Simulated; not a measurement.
All numbers below come from DFT PBE, scalar-relativistic, plane waves, PAW. Settings: cutoff 420 eV, Γ-centred meshes spaced at most about 0.3 Å⁻¹, and about 0.25 Å⁻¹ or finer for metals (2π included), Gaussian smearing. No spin polarisation.

Each guess is relaxed in cell and atoms at zero pressure, on a coarse mesh first where it starts far from rest and then on a converged one. The steps can't lower the symmetry of the start, but it can rise. Energies are static (0 K, no zero-point motion).

Two unrelaxed guesses for Li3ZrN2:

A.

```xyz
6
Lattice="-2.1397 2.1397 4.7272 2.1397 -2.1397 4.7272 2.1397 2.1397 -4.7272" Properties=species:S:1:pos:R:3 pbc="T T T"
Li    0.0000    0.0000    0.0000
Li    2.1397    0.0000    2.3636
Li    0.0000    2.1397    2.3636
Zr    0.0000    0.0000    4.7272
N     0.0000    0.0000    1.8923
N     0.0000    0.0000    7.5620
```

B.

```xyz
6
Lattice="2.1700 1.2529 4.7330 -2.1700 1.2529 4.7330 0.0000 -2.5057 4.7330" Properties=species:S:1:pos:R:3 pbc="T T T"
Li    0.0000    1.2529    4.7330
Li   -1.0850   -0.6264    4.7330
Li    1.0850   -0.6264    4.7330
Zr    0.0000    0.0000    0.0000
N     0.0000    0.0000   12.5533
N     0.0000    0.0000    1.6457
```

Question: Which guess leads to the lower structure, and by how much?

Answer: B ends lower, by 11 meV/atom. A: I4/mmm at 14.4 Å³/atom → I4/mmm at 12.6 Å³/atom; B: R-3m at 12.9 Å³/atom → R-3m at 14.7 Å³/atom. Counting N atoms around Li and Zr (those within 1.25 times the shortest such distance or 1.15 times the sum of covalent radii, 1.27 where that leaves under three; a slash parts the counts of unlike sites), the end of A has Li 2/4, Zr 2 and the end of B has Li 2, Zr 2. End of A. Conventional cell: a = 4.383 Å, c = 7.877 Å. Li on a site of symmetry 4/mmm has 2 N at 1.90 Å, 8 Li at 2.95 Å and 4 Zr at 3.10 Å; around Zr lie 2 N at 2.04 Å and 12 Li at 2.95–3.10 Å; N is surrounded by 1 Li at 1.90 Å, 1 Zr at 2.04 Å and 4 Li at 2.19 Å; 1 more site not described. End of B. Conventional cell: a = 6.143 Å, c = 8.097 Å. Around Li lie 2 N at 1.89 Å, 4 Zr at 3.07–3.23 Å and 8 Li at 3.07–3.23 Å; Zr has 2 N at 2.04 Å and 12 Li at 3.07–3.23 Å; around N lie 3 Li at 1.89 Å and 1 Zr at 2.04 Å.

Ends held by symmetry can be saddle points. Neither end is the lowest form computed: that has space group P4mm (No. 99) and lies 0.64 eV/atom below the better end. The k mesh leaves some 4 meV/atom of noise in the energy of each metallic cell. Some structure types and database cells were kept out of the candidates from the start, so a known form may be missing.
